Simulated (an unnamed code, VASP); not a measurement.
Ru in VASP and in the unnamed code

```xyz
8
Lattice="-3.1055 3.1055 3.1055 3.1055 -3.1055 3.1055 3.1055 3.1055 -3.1055" Properties=species:S:1:pos:R:3 pbc="T T T"
Ru    0.6397    0.6397    0.6397
Ru   -0.6397    2.4658    0.6397
Ru    0.6397   -0.6397    2.4658
Ru    2.4658    0.6397   -0.6397
Ru    2.4658    2.4658    2.4658
Ru    0.6397    3.7452   -0.6397
Ru   -0.6397    0.6397    3.7452
Ru    3.7452   -0.6397    0.6397
```

Alike in both runs: task relaxation of cell and atoms; functional PBE; k mesh 4 × 4 × 4; occupations gaussian, width 0.1 eV; no spin polarisation.

|  | VASP | unnamed code |
| --- | --- | --- |
| version | VASP 6.6.1 | unnamed code |
| potentials or method | VASP PAW PBE potentials, release 64 (Ru_pv) | scalar-relativistic, plane waves, PAW |
| plane-wave cutoff (eV) | 600 | 420 |
| valence electrons in the cell | 112 | 128 |

The unnamed code gave:

```
gap on the k mesh at the Fermi level, each at its own relaxed structure (eV) : none
relaxed volume (Å³/atom)                                                     : 17.50
relaxed cell length with the largest relative difference (Å)                 : 5.666
energy change over the relaxation (meV/atom)                                 : -487
```

Problem. Which values does VASP return?

Solution. gap on the k mesh at the Fermi level, each at its own relaxed structure (eV): none; relaxed volume (Å³/atom): 17.59; relaxed cell length with the largest relative difference (Å): 5.675; energy change over the relaxation (meV/atom): -497.

A gap of «none» marks a metal or a gap that the smearing closes. The two sets of potentials don't hold the same shells in valence.

Caveats: the volume moved by over 15 %.
